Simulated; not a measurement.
Relaxed sheet of LuBi:

```
Lu Bi
1.0
     4.91774    0.00000    0.00000
    -2.45887    4.25889    0.00000
     0.00000    0.00000   28.00000
Lu Bi
1 1
Direct
  0.33333 0.66667 0.51292
  0.66667 0.33333 0.48708
```

All numbers below come from an electronic-structure code, DFT PBE+D3(BJ), scalar-relativistic, plane waves, PAW. Plane waves to 420 eV, a k mesh through Γ of 6×6×1 on the computed 2-atom cell and Gaussian smearing (0.02 eV); no spin polarisation. The sheet is isolated along c (Coulomb cut-off).

Atoms relax at each strain; gaps are the least on the k mesh and, where one was run, the band path; stress is positive in compression. Unstrained, the thickness is 0.724 Å; its gap was read on the k mesh alone and doesn't compare with the rows, so it is left out.

Q: How does it respond to biaxial strain?

A: 
```csv
strain (%),ΔE (meV/cell),σxx (N/m),σyy (N/m),gap,thickness (Å)
-4,17.1,0.34,0.34,0.85 eV,1.067
-2,4.4,0.17,0.17,1.01 eV,0.911
+2,5.1,-0.21,-0.21,1.22 eV,0.476
+4,24.3,-0.63,-0.63,1.21 eV,0.005
+7,129.6,-1.84,-1.84,0.95 eV,0.015
```

Spin-orbit coupling is left out, which matters for the bands of heavy elements. The sheet is a generated trial structure of the honeycomb type, which may not exist.

The stresses at ±2 % give slopes of 10 (xx) and 10 N/m (yy), which are C11 + C12 and C22 + C12 of the sheet. The energy agrees: (ΔE₊ + ΔE₋)/(ε²·A) with A = 20.94 Å² is 18 N/m, against their sum of 19 N/m.

Wall-clock times with 2 atoms in the input, where recorded: PBE+D3(BJ) cell relaxation, 14 s; PBE+D3(BJ) relaxation (5 runs), 25 to 43 s each. They ran on 2 threads of Arm Neoverse V1. Launch command: `dft run input.yaml --threads 2 --pin off --max-ram 5632MiB --backend cpu --events-out ev --progress --plain --runs-dir out`. Each time covers all that its run computed. The hosts were shared, and the program was a development build.
